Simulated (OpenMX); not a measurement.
Set up this calculation in OpenMX 3.8.5, as an ASE script.

```
Task                : single point
Functional          : PBE
Dispersion          : D3(BJ)
Potentials or basis : OpenMX 2013 PBE set, Zr7.0-s3p2d2, B7.0-s2p2d1, grid cutoff 400 Ry
k mesh              : 7 × 7 × 7
Occupations         : fermi-dirac, width 0.05 eV
Spin                : no spin polarisation
Mixing scheme       : rmm-diisk
SCF threshold       : 1e-08 Ha
Solver              : band
Max SCF cycles      : 100
```

ZrB:

```
CELL_PARAMETERS angstrom
3.30629 0.00000 0.00000
0.00000 3.35484 0.00000
0.00000 0.00000 2.94334
ATOMIC_POSITIONS crystal
Zr 0.00000 0.50000 0.14302
B 0.50000 0.00000 0.76847
```

The cell was built by a generator and needn't be a form met in nature.

These files were run (other wordings do the same):

run.py

```python
from ase import Atoms
from ase.calculators.openmx import OpenMX
from ase.calculators.mixing import SumCalculator
from dftd3.ase import DFTD3

atoms = Atoms(['Zr', 'B'],
              cell=[[3.30628789, 0.0, 0.0], [0.0, 3.35484189, 0.0], [0.0, 0.0, 2.94334259]],
              scaled_positions=[[0.0, 0.5, 0.14302014], [0.5, 0.0, 0.76846692]],
              pbc=True)

def calculator():
    omx = OpenMX(
        label='ZrB',
        command='openmx',
        nohup=True,
        xc='GGA-PBE',
        kpts=(7, 7, 7),
        system_currentdirectory='./',
        data_path='./DFT_DATA13',
        level_of_fileout=0,
        definition_of_atomic_species=[['Zr', 'Zr7.0-s3p2d2', 'Zr_PBE13'], ['B', 'B7.0-s2p2d1', 'B_PBE13']],
        atoms_speciesandcoordinates_unit='Ang',
        atoms_speciesandcoordinates=[['1', 'Zr', '0', '0', '0', 6.0, 6.0], ['2', 'B', '0', '0', '0', 1.5, 1.5]],
        scf_spinpolarization='off',
        scf_electronictemperature=580.226,
        scf_energycutoff=400.0,
        scf_maxiter=100,
        scf_eigenvaluesolver='band',
        scf_mixing_type='rmm-diisk',
        scf_init_mixing_weight=0.05,
        scf_min_mixing_weight=0.001,
        scf_max_mixing_weight=0.3,
        scf_mixing_history=25,
        scf_mixing_startpulay=8,
        scf_criterion=1e-08,
    )
    return SumCalculator([omx, DFTD3(method='pbe', damping='d3bj')])

atoms.calc = calculator()
print('stress_eV_A3', atoms.get_stress().round(8).tolist())
print('forces_eV_A', atoms.get_forces().round(6).tolist())
print('energy_eV', round(atoms.get_potential_energy(), 6))
print('dispersion_eV', round(atoms.calc.mixer.calcs[1].get_potential_energy(atoms), 6))
```

Potentials or basis: OpenMX 2013 PBE set, Zr7.0-s3p2d2, B7.0-s2p2d1, grid cutoff 400 Ry.

Launch:

```sh
$ python run.py > run.log
```

It gave:

- Pressure: -18.2 GPa
- Largest force: 0.159 eV/Å
- Band gap on the k mesh: none (metal or under the smearing width)
- Mulliken charges: Zr +0.26; B -0.26 e
- Dispersion energy per atom: -0.345 eV

Caveat: Mulliken charges move with the basis; the basis of atomic orbitals isn't converged, which shifts pressures, moduli and gaps; pairwise dispersion overbinds metals, which lowers pressure and volume.

Wall time 54 s on 1 thread of AMD EPYC 9R45 96-Core Processor (Zen 5) (shared host), peak memory 0.67 GiB.
